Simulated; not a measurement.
## Two states of KMnF3

```
CELL_PARAMETERS angstrom
4.17414 0.00342 0.00169
0.00342 4.18055 0.01826
0.00169 0.01826 4.21994
ATOMIC_POSITIONS crystal
F 0.49325 0.02603 0.99249
F 0.98899 0.51335 0.02058
F 0.99699 0.99789 0.52295
K 0.49332 0.50009 0.50925
Mn 0.99144 0.00017 0.01796
```

The numbers come from plane-wave PAW DFT: r2SCAN, 500 eV, 4×4×4 (shifted by 0, 0.5, 0 steps) k points, fermi-dirac occupations (width 0.1 eV). Nothing was relaxed.

State A: no moments (no spin polarisation). State B: Mn5 up (collinear spin).

Which state is lower, and how do they differ?

State B is lower by 752.7 meV an atom at zero smearing; in free energy at this smearing B lies -732.7 meV an atom from A.

| state | free energy (meV/atom) | largest moment in a small sphere (μB) | net moment (μB/cell) | gap on mesh (eV) | pressure (GPa) | largest force (eV/Å) |
| --- | --- | --- | --- | --- | --- | --- |
| A | 732.7 | 0.00 | 0.00 | metal | -10.5 | 0.44 |
| B | 0.0 | 4.17 | 5.00 | 2.34 | -0.2 | 0.42 |

Origin: a strained cell with displaced atoms, so it need not be a known compound. Caveats: an odd or shifted mesh can miss the band edges, so this level's true gap may be smaller; odd electron count without spin polarisation, so a magnetic state may lie lower; the Fermi level lies in a narrow band between gaps, which spin or distortion may split; the k mesh is coarse if the cell is a metal.

Of two timed runs behind this (inputs of 5 atoms), the shorter took 14 s of wall time and the longer 34 s, on one thread (processor not recorded). The program was a development build.
